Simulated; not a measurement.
The calculation used an electronic-structure code, DFT PBE, scalar-relativistic, plane waves, PAW. All cells share a 420 eV cutoff and Γ-centred k meshes spaced at most about 0.3 Å⁻¹ (2π included). No spin polarisation.

Temperature and zero-point effects are left out.

Compare these two cells of Hf3ZrS8, each relaxed at this level.

A.

```cif
data_structure
_symmetry_space_group_name_H-M 'C2/m'
_symmetry_Int_Tables_number 12
_cell_length_a 12.6793
_cell_length_b 7.3204
_cell_length_c 9.3118
_cell_angle_alpha 90.000
_cell_angle_beta 132.907
_cell_angle_gamma 90.000
_cell_volume 633.06
loop_
_atom_site_label
_atom_site_type_symbol
_atom_site_symmetry_multiplicity
_atom_site_Wyckoff_symbol
_atom_site_fract_x
_atom_site_fract_y
_atom_site_fract_z
_atom_site_occupancy
Zr1 Zr 2 a 0.00000 0.00000 0.00000 1
Hf1 Hf 2 b 0.00000 0.50000 0.00000 1
Hf2 Hf 4 e 0.75000 0.75000 0.00000 1
S1 S 4 i 0.77259 0.00000 0.21185 1
S2 S 4 i 0.27393 0.00000 0.21228 1
S3 S 8 j 0.52225 0.75168 0.21229 1
```

B.

```cif
data_structure
_symmetry_space_group_name_H-M 'P2/m'
_symmetry_Int_Tables_number 10
_cell_length_a 6.3384
_cell_length_b 7.3218
_cell_length_c 6.8124
_cell_angle_alpha 90.000
_cell_angle_beta 90.008
_cell_angle_gamma 90.000
_cell_volume 316.15
loop_
_atom_site_label
_atom_site_type_symbol
_atom_site_symmetry_multiplicity
_atom_site_Wyckoff_symbol
_atom_site_fract_x
_atom_site_fract_y
_atom_site_fract_z
_atom_site_occupancy
Zr1 Zr 1 d 0.50000 0.00000 0.00000 1
Hf1 Hf 2 i 0.00000 0.74966 0.00000 1
Hf2 Hf 1 e 0.50000 0.50000 0.00000 1
S1 S 4 o 0.66780 0.74826 0.21247 1
S2 S 2 n 0.16700 0.50000 0.21204 1
S3 S 2 m 0.16409 0.00000 0.21244 1
```

Task: Which arrangement of the elements on these sites is preferred, and by what margin?

Result: They are level within the accuracy (under 1 meV/atom apart). The two share one framework of sites and differ in which element sits where. A has Zr and Hf ordered on cadmium iodide sites, space group C2/m (No. 12), 26.4 Å³/atom and a gap of 1.18 eV on its mesh; B has Zr and Hf ordered on cadmium iodide sites, space group P2/m (No. 10), 26.3 Å³/atom and a gap of 1.19 eV. Counting S atoms around Hf and Zr (those within 1.25 times the shortest such distance or 1.15 times the sum of covalent radii, 1.27 where that leaves under three), A and B both have Hf 6, Zr 6. Both come from invented guesses. Shaken at random and relaxed again, A came back. Shaken at random and relaxed again, B came back. Checks on B: no imaginary mode at Γ (other wave vectors untested).

No dispersion correction is applied, so the spacing and binding between layers, chains or molecules are poorly described (C2/m, P2/m), and this can change margins and order among such cells. Spin–orbit coupling, which can matter for Hf, is left out. Kohn–Sham gaps at this level usually fall short of measured ones.
